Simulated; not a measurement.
**CsBr (element-swapped structure): how the settings move a relaxation**

Question: which choices in the input matter for CsBr (element-swapped structure)?

Method: reference: DFT PBE, plane waves, PAW, scalar-relativistic, no spin polarisation.

1 further run of the same task is left out (it didn't finish).

## 1. The system as given

It takes space group Fm-3m (No. 225, cubic). The conventional cell has a = 7.082 Å, b = 7.082 Å, c = 7.082 Å, α = 90.00°, β = 90.00°, γ = 90.00°. Cs (site symmetry m-3m) is surrounded by 6 Br at 3.54 Å. Br (site symmetry m-3m) is surrounded by 6 Cs at 3.54 Å.

Coordinates:

```
Cs Br
1.0
     0.00000    3.54080    3.54080
     3.54080    0.00000    3.54080
     3.54080    3.54080    0.00000
Cs Br
1 1
Cartesian
  0.0000 0.0000 0.0000
  3.5408 3.5408 3.5408
```

## 2. The reference run

input.yaml reads:

```yaml
crystal:
  lattice:
    - [0.0, 3.540795, 3.540795]
    - [3.540795, 0.0, 3.540795]
    - [3.540795, 3.540795, 0.0]
  atoms:
    - { symbol: Cs, position: [0.0, 0.0, 0.0] }
    - { symbol: Br, position: [0.5, 0.5, 0.5] }
  symmetry: { tolerance: 0.0003 }
kpoints:
  mp_grid: { grid: [5, 5, 5], shift: [0, 0, 0] }
magnetization:
  spin_polarized: false
scf:
  occupations: { method: fermi_dirac }
hamiltonian:
  pseudopotentials: { kind: paw }
  xc: pbe
basis:
  ecutwfc: 420
output:
  forces: true
  stress: true
  eigenvalues: true
relax:
  max_steps: 40
  cell: {}
```

Command:

```console
> dft run input.yaml --threads 1 --pin off --max-ram 2560MiB --backend cpu --events-out ev --progress --plain --runs-dir out
```

Standard output, cut to the lines that bear on the results:

```text
Warning: RAYON_NUM_THREADS=1 ignored (pool sized by the plan → 1); use --threads N
[...]
Pseudopotentials: kind: paw
Pseudopotential: Cs, paw, valence charge 9, recommended cutoff 420 eV (normal), Cs.paw
Pseudopotential: Br, paw, valence charge 7, recommended cutoff 420 eV (normal), Br.paw
Functional definition: PBE
[...]
Crystal: 2 atoms, lattice volume = 88.784 Å³
Basis set: ecut = 420 eV, 1807 PW (Γ), exchange–correlation on 72×72×72 points (8 copies of the dense FFT grid, shifted against one another)
Bands: 12, of which v1, the nominal top of the filled ones, is band 8 counted from 1 (7 counted from 0)
Symmetry: 48 space group operations
Space group: Fm-3m (ITA 225), of the structure as read, at distance tolerance 1.3e-3 Å
k-points: 10 of 125
[...]
SCF iter   1: F=—  HF=-8457.501365 eV  |F-HF|=—  |Δ(HF+E_count)|=         —  Δρ=2.20e-4  dr2=6.70e-5  ethr=1.77e-3  ⟨swp⟩=7.5  Hψ=820  notcnv=0
[...]
relax step   1: F+E_penalty+E_count = -8457.50155819 eV  Δ(F+E_penalty+E_count) = +0.000e0 eV  max|allowed force component| = 5.108e-29 eV/Å  Δτ_max = 0.0000 Å  P = +1.840 GPa  Ω = 88.784 Å³  (6 SCF iters, dr2 threshold 1.00e-7 eV, accepted)
[...]
relax step   4: F+E_penalty+E_count = -8457.56251421 eV  Δ(F+E_penalty+E_count) = -7.072e-4 eV  max|allowed force component| = 4.322e-30 eV/Å  Δτ_max = 0.0000 Å  P = +0.020 GPa  Ω = 100.736 Å³  energy of the carried Pulay correction = -2.752e-4 eV  (5 SCF iters, dr2 threshold 6.53e-8 eV, accepted)
[...]
relax step   5: F+E_penalty+E_count = -8457.56269597 eV  Δ(F+E_penalty+E_count) = -1.818e-4 eV  max|allowed force component| = 5.522e-30 eV/Å  Δτ_max = 0.0000 Å  P = +0.019 GPa  Ω = 100.736 Å³  stress off target by 1.91e-2 GPa  SCF on the basis re-selected at this cell (its energy is not [...]
SCF converged after 5 iterations
Free energy (F): -8457.562696 eV
[...]
E sigma→0 (E₀):  -8457.562696 eV
Fermi energy:    3.308953 eV
[...]
--- Forces (eV/Å), atoms counted from 1 ---
  atom   1  Cs    -0.00000000     0.00000000    -0.00000000
  atom   2  Br     0.00000000    -0.00000000     0.00000000
[...]
--- Stress (GPa, compression-positive) ---
        0.019119      -0.000000      -0.000000
       -0.000000       0.019119      -0.000000
       -0.000000      -0.000000       0.019119
  P = ⅓ Tr σ = 0.0191 GPa (0.191 kbar)
--- Band table (eV; the first three rows and the last of 10) ---
  k-point 0: bands = ["-18.4672", "-11.0497", "-5.2326", "-5.2326", "-5.2326", "0.9571", "0.9571", "0.9571", "5.2328", "7.4133", "7.4133", "7.4133"]
[...]
--- Relaxed structure (4 steps of the walk, 4 accepted, 1 SCFs on fresh bases) ---
  F+E_penalty+E_count = -8457.56269597 eV   max|allowed force component| = 5.522e-30 eV/Å   (the final SCF, on the basis selected at the relaxed cell)
  cell:  # Å, volume = 100.7362 Å³
    - [3.566760423026914e-34, 3.6930496790175544, 3.6930496790175544]
    - [3.6930496790175544, -2.8151930481748132e-33, 3.6930496790175544]
    - [3.6930496790175544, 3.6930496790175544, -1.49039631962196e-33]
  atoms:
    - { symbol: Cs, position: [-3.5128544740866156e-35, 3.286218701562924e-35, 1.4731325214106965e-35] }
    - { symbol: Br, position: [0.5, 0.5, 0.5] }
```

Run time: 3.4 s. Hardware: 1 thread of Intel Xeon Platinum 8559C (Emerald Rapids), shared host; peak memory 0.39 GiB.

## 3. Variant: mp_grid.grid [6, 6, 6], chi_scale 0.3

input.yaml: that of step 2 with these lines changed.

```diff
@@ -10,3 +10,3 @@
 kpoints:
-  mp_grid: { grid: [5, 5, 5], shift: [0, 0, 0] }
+  mp_grid: { grid: [6, 6, 6], shift: [0, 0, 0] }
 magnetization:
@@ -15,2 +15,3 @@
   occupations: { method: fermi_dirac }
+  initial_density: { chi_scale: 0.3 }
 hamiltonian:
@@ -24,2 +25,6 @@
   eigenvalues: true
+  write_density: true
+  write_potential: true
+  elf: true
+  volumetric_format: npy
 relax:
```

Command:

```console
> dft run input.yaml --threads 1 --pin off --max-ram 2560MiB --backend cpu --events-out ev --progress --plain --runs-dir out
```

Standard output, cut to the lines that bear on the results:

```text
Warning: RAYON_NUM_THREADS=1 ignored (pool sized by the plan → 1); use --threads N
[...]
[... 4 set-up lines as earlier in the session ...]
[...]
Crystal: 2 atoms, lattice volume = 88.784 Å³
Basis set: ecut = 420 eV, 1807 PW (Γ), exchange–correlation on 72×72×72 points (8 copies of the dense FFT grid, shifted against one another)
Bands: 12, of which v1, the nominal top of the filled ones, is band 8 counted from 1 (7 counted from 0)
[... 2 set-up lines as earlier in the session ...]
k-points: 16 of 216
[...]
SCF iter   1: F=—  HF=-8467.698805 eV  |F-HF|=—  |Δ(HF+E_count)|=         —  Δρ=1.16e-1  dr2=3.36e1  ethr=3.10e-3  ⟨swp⟩=8.1  Hψ=1555  notcnv=0
[...]
--- Stress (GPa, compression-positive) ---
        0.019179       0.000000      -0.000000
       -0.000000       0.019179      -0.000000
       -0.000000      -0.000000       0.019179
  P = ⅓ Tr σ = 0.0192 GPa (0.192 kbar)
--- Band table (eV; the first three rows and the last of 16) ---
  k-point 0: bands = ["-18.4671", "-11.0496", "-5.2324", "-5.2324", "-5.2324", "0.9571", "0.9571", "0.9571", "5.2329", "7.4134", "7.4134", "7.4134"]
[...]
--- Relaxed structure (4 steps of the walk, 4 accepted, 1 SCFs on fresh bases) ---
  F+E_penalty+E_count = -8457.56270244 eV   max|allowed force component| = 3.336e-30 eV/Å   (the final SCF, on the basis selected at the relaxed cell)
  cell:  # Å, volume = 100.7350 Å³
    - [1.2993198683883754e-33, 3.6930348291982087, 3.6930348291982087]
    - [3.6930348291982087, 1.2101508578127026e-33, 3.6930348291982087]
    - [3.6930348291982087, 3.6930348291982087, -3.948913325494081e-34]
  atoms:
    - { symbol: Cs, position: [-2.606311383971132e-35, 2.0397219526687045e-35, 2.0397219526736518e-35] }
    - { symbol: Br, position: [0.5, 0.5, 0.5] }
```

It took 5.1 s on 1 thread of Intel Xeon Platinum 8559C (Emerald Rapids), shared host; peak memory 0.39 GiB.

Changing the k-point mesh and start leaves the energy as it was (0.0 meV/atom).

## 4. Changing settings: n_extra_bands 1

input.yaml: that of step 2 with these lines changed.

```diff
@@ -15,2 +15,3 @@
   occupations: { method: fermi_dirac }
+  n_extra_bands: 1
 hamiltonian:
@@ -24,2 +25,6 @@
   eigenvalues: true
+  write_density: true
+  write_potential: true
+  elf: true
+  volumetric_format: npy
 relax:
```

Command:

```console
> dft run input.yaml --threads 1 --pin off --max-ram 2560MiB --backend cpu --events-out ev --progress --plain --runs-dir out
```

Standard output, cut to the lines that bear on the results:

```text
Warning: RAYON_NUM_THREADS=1 ignored (pool sized by the plan → 1); use --threads N
scf.n_extra_bands = 1 over 8 filled bands (N_el = 16.0): the run solves 9 bands
[...]
[... 4 set-up lines as earlier in the session ...]
[...]
Crystal: 2 atoms, lattice volume = 88.784 Å³
Basis set: ecut = 420 eV, 1807 PW (Γ), exchange–correlation on 72×72×72 points (8 copies of the dense FFT grid, shifted against one another)
Bands: 9, of which v1, the nominal top of the filled ones, is band 8 counted from 1 (7 counted from 0)
[... 2 set-up lines as earlier in the session ...]
k-points: 10 of 125
[...]
  atom   2  Br     0.00000000    -0.00000000     0.00000000
[...]
--- Stress (GPa, compression-positive) ---
        0.019124      -0.000000      -0.000000
       -0.000000       0.019124      -0.000000
       -0.000000      -0.000000       0.019124
  P = ⅓ Tr σ = 0.0191 GPa (0.191 kbar)
--- Band table (eV; the first three rows and the last of 10) ---
  k-point 0: bands = ["-18.4672", "-11.0497", "-5.2325", "-5.2325", "-5.2325", "0.9571", "0.9571", "0.9571", "5.2328"]
[...]
--- Relaxed structure (4 steps of the walk, 4 accepted, 1 SCFs on fresh bases) ---
  F+E_penalty+E_count = -8457.56269597 eV   max|allowed force component| = 4.914e-30 eV/Å   (the final SCF, on the basis selected at the relaxed cell)
  cell:  # Å, volume = 100.7361 Å³
    - [-1.3502735887173312e-33, 3.6930491181746463, 3.6930491181746463]
    - [3.6930491181746463, 1.5668269001153937e-33, 3.6930491181746463]
    - [3.6930491181746463, 3.6930491181746463, 1.1337202773192687e-33]
  atoms:
    - { symbol: Cs, position: [-2.8329471565263605e-35, 2.9462650427861457e-35, 6.79907317585092e-36] }
    - { symbol: Br, position: [0.5, 0.5, 0.5] }
```

It took 3.1 s on 1 thread of Intel Xeon Platinum 8559C (Emerald Rapids), shared host; peak memory 0.4 GiB.

Energy and cycle count are those of the reference, so the change (band count) left the result and the number of cycles as they were.

## 5. Variant: occupations.method methfessel_paxton, occupations.width 0.005, n_extra_bands 2, preconditioner local_kerker

input.yaml: that of step 2 with these lines changed.

```diff
@@ -14,3 +14,5 @@
 scf:
-  occupations: { method: fermi_dirac }
+  occupations: { method: methfessel_paxton, width: 0.005 }
+  n_extra_bands: 2
+  mixing: { preconditioner: local_kerker }
 hamiltonian:
```

Command:

```console
> dft run input.yaml --threads 1 --pin off --max-ram 2560MiB --backend cpu --events-out ev --progress --plain --runs-dir out
```

Standard output, cut to the lines that bear on the results:

```text
Warning: RAYON_NUM_THREADS=1 ignored (pool sized by the plan → 1); use --threads N
scf.n_extra_bands = 2 over 8 filled bands (N_el = 16.0): the run solves 10 bands
[...]
[... 4 set-up lines as earlier in the session ...]
[...]
Crystal: 2 atoms, lattice volume = 88.784 Å³
Basis set: ecut = 420 eV, 1807 PW (Γ), exchange–correlation on 72×72×72 points (8 copies of the dense FFT grid, shifted against one another)
Bands: 10, of which v1, the nominal top of the filled ones, is band 8 counted from 1 (7 counted from 0)
[... 2 set-up lines as earlier in the session ...]
k-points: 10 of 125
[...]
  atom   2  Br     0.00000000     0.00000000     0.00000000
[...]
--- Stress (GPa, compression-positive) ---
        0.019049      -0.000000      -0.000000
       -0.000000       0.019049      -0.000000
       -0.000000      -0.000000       0.019049
  P = ⅓ Tr σ = 0.0190 GPa (0.190 kbar)
--- Band table (eV; the first three rows and the last of 10) ---
  k-point 0: bands = ["-18.4672", "-11.0497", "-5.2326", "-5.2326", "-5.2326", "0.9570", "0.9570", "0.9570", "5.2327", "7.4132"]
[...]
--- Relaxed structure (4 steps of the walk, 4 accepted, 1 SCFs on fresh bases) ---
  F+E_penalty+E_count = -8457.56269604 eV   max|allowed force component| = 7.116e-30 eV/Å   (the final SCF, on the basis selected at the relaxed cell)
  cell:  # Å, volume = 100.7369 Å³
    - [1.2156545478097144e-33, 3.693058063612872, 3.693058063612872]
    - [3.693058063612872, 7.4519815981098e-34, 3.693058063612872]
    - [3.693058063612872, 3.693058063612872, 1.2857159132620286e-33]
  atoms:
    - { symbol: Cs, position: [-6.799073175834046e-36, 6.799073175871922e-36, 2.71962927026695e-35] }
    - { symbol: Br, position: [0.5, 0.5, 0.5] }
```

Wall time 3 s (1 thread of Intel Xeon Platinum 8559C (Emerald Rapids), shared host); peak memory 0.4 GiB.

Changing the smearing, band count and mixing hardly moves the energy: 0.0 meV/atom. Cost: 28 SCF cycles against 26.

## 6. All runs together

| run | ending | energy change | pressure (GPa) | gap (eV) | force (eV/Å) | cycles | time |
| --- | --- | --- | --- | --- | --- | --- | --- |
| reference | converged | 0 | 0.0 | 4.28 | 0.00 | 26 | 3.4 s |
| 1: mp_grid.grid [6, 6, 6], chi_scale 0.3 | converged | 0.0 meV/atom | 0.0 | 4.28 | 0.00 | 31 | 5.1 s |
| 2: n_extra_bands 1 | converged | 0.0 meV/atom | 0.0 | 4.28 | 0.00 | 26 | 3.1 s |
| 3: occupations.method methfessel_paxton, occupations.width 0.005, n_extra_bands 2, preconditioner local_kerker | converged | 0.0 meV/atom (σ→0) | 0.0 | 4.28 | 0.00 | 28 | 3 s |

Times don't compare one to one where runs were asked for different outputs or read a saved state (see the inputs); cycles may leave out searches for a lower state.

Of the converged runs whose energies compare with the reference's, none moves it noticeably. The gap of the reference lacks spin-orbit coupling, though the cell holds Cs.

The gaps are Kohn-Sham values of a semilocal functional, not quasiparticle or optical gaps. Such gaps usually fall short of the measured ones.
